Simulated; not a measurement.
A crystal relaxed with r2SCAN has space group Pmc2_1 (No. 26) and a = 3.375 Å, b = 5.821 Å, c = 5.472 Å.

```tsv
atom	site	x	y	z
Zn	2a	0.0000	0.3322	0.0017
Xx	2b	0.5000	0.8277	0.0002
N	2a	0.0000	0.3388	0.6269
N	2b	0.5000	0.8341	0.6213
```

r2SCAN gives a direct gap of 0.47 eV at Γ. HSE06 gives a direct gap of 1.30 eV at Γ. Meshes: r2SCAN 8×4×6, HSE06 4×4×4. r2SCAN's ε∞ is 7.7, 7.5 and 7.8 along x, y and z.

**Question.** Which element is Xx?
A. Si
B. Pb
C. Sn
D. Zr

**Answer.** C. Xx is Sn: ZnSnN2, ordered on the wurtzite lattice (Pmc2_1) with 8 atoms a cell. Around Zn lie 4 N at 2.03–2.05 Å; around Sn lie 4 N at 2.07–2.08 Å; around N lie 2 Zn at 2.03–2.05 Å and 2 Sn at 2.07 Å; around N lie 2 Zn at 2.05 Å and 2 Sn at 2.07–2.08 Å.

Values at 0 K without nuclear motion; spin polarisation is off, and the phase may be a hypothetical one.

No spin-orbit coupling is included; it can move band edges with weight on the heavy atoms by tenths of an eV.

The meshes of the hybrids are coarse, so their gaps aren't converged to the digits shown.

For a response run the program warns that the ground state's bands aren't all converged, so ε∞ carries an extra error.

Run times: 7 timed runs behind this (inputs of 8 atoms) needed 20 to 97 s of wall time each (median 54 s), on 2 threads of AMD EPYC 7R13 (Zen 3), plus one NVIDIA H100 GPU for 3 of the runs. The hosts were shared, so the times are rough. The program was a development build.
